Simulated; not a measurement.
# Structure search for LuSc3F

Method: DFT PBE, scalar-relativistic, plane waves, PAW. Settings: cutoff 420 eV, Γ-centred meshes spaced at most about 0.3 Å⁻¹, and about 0.25 Å⁻¹ or finer for metals (2π included), Gaussian smearing. Spin is collinear in cells that carry moments; the others ran without spin or lost their moments.

The zero of energy is the elements' standard structures at the same level (F₂ as a molecule); no fitted shifts are applied.

All energies are static (0 K, no zero-point motion). Only the structures computed here compete, so a lower one can exist. For metals, differences of a few meV/atom aren't resolved. A magnetic state wasn't ruled out in cells without spin, among them Pm-3m at 21.0 Å³/atom, P6mm, Cmmm, Pm-3m at 31.1 Å³/atom. The magnetic state reached may not be the lowest.

Invented guesses were relaxed alike, and ends that match in structure, energy and magnetic state were merged. ΔE counts from the first row. Coordination counts Lu or Sc atoms around F (for each partner element, those within 1.25 times its shortest distance or 1.15 times the sum of covalent radii, where it is the nearest in units of that sum or under 1.3; the shortest distance is added where it exceeds 1.18 times the sum of covalent radii). The ends were matched against large subsets of the Crystallography Open Database and the Materials Project, so a missing match doesn't prove that a structure is unreported.

| # | reached from | type and space group | atoms | Å³/atom | coordination | ΔE (meV/atom) | gap on mesh (eV) | moments | in databases |
| --- | --- | --- | --- | --- | --- | --- | --- | --- | --- |
| 1 | Pr3SnN type (Pm-3m) | antiperovskite, Pm-3m (No. 221) | 5 | 21.0 | F 6 | 0 | 0.00 | none | no match |
| 2 | random cell | P6mm (No. 183) | 5 | 28.9 | F 2 | 607 | 0.00 | none | no match |
| 3 | random cell | P6/mmm (No. 191) | 5 | 28.3 | F 2 | 612 | 0.00 | parallel, 0.7 μB | no match |
| 4 | NaIO3 type (Cmmm) | Cmmm (No. 65) | 5 | 32.4 | F 2 | 1313 | 0.00 | none | no match |
| 5 | RbCaF3 type (Pm-3m) | antiperovskite, Pm-3m (No. 221) | 5 | 31.1 | F 12 from 3.8 Å | 1636 | 0.00 | none | no match |

The lowest: Space group Pm-3m (No. 221), cubic, a = 4.714 Å. Around Lu lie 12 Sc at 3.33 Å; Sc has 2 F at 2.36 Å, 4 Lu at 3.33 Å and 8 Sc at 3.33 Å; F has 6 Sc at 2.36 Å. Its energy over the elements is −0.84 eV/atom. Whether it is stable depends on the other phases of the system, which aren't compared here. An observed structure of this formula, if there is one, may be missing.

```cif
data_structure
_symmetry_space_group_name_H-M 'Pm-3m'
_symmetry_Int_Tables_number 221
_cell_length_a 4.7142
_cell_length_b 4.7142
_cell_length_c 4.7142
_cell_angle_alpha 90.000
_cell_angle_beta 90.000
_cell_angle_gamma 90.000
_cell_volume 104.77
loop_
_atom_site_label
_atom_site_type_symbol
_atom_site_symmetry_multiplicity
_atom_site_Wyckoff_symbol
_atom_site_fract_x
_atom_site_fract_y
_atom_site_fract_z
_atom_site_occupancy
Lu1 Lu 1 b 0.50000 0.50000 0.50000 1
Sc1 Sc 3 d 0.50000 0.00000 0.00000 1
F1 F 1 a 0.00000 0.00000 0.00000 1
```

The second: Space group P6mm (No. 183), hexagonal, a = 6.376 Å, c = 4.103 Å. Lu has 2 F at 2.04–2.06 Å, 6 Sc at 3.37 Å and 2 Lu at 4.10 Å; Sc is surrounded by 4 Sc at 3.19 Å, 2 F at 3.33 Å and 2 Lu at 3.37 Å; F has 2 Lu at 2.04–2.06 Å and 6 Sc at 3.33 Å. Counting Lu or Sc atoms around F, the first has F 6 and the second has F 2. Cells relaxed within their symmetry can be saddle points. Some candidate types were left out of the draw beforehand, so a known form may be missing.
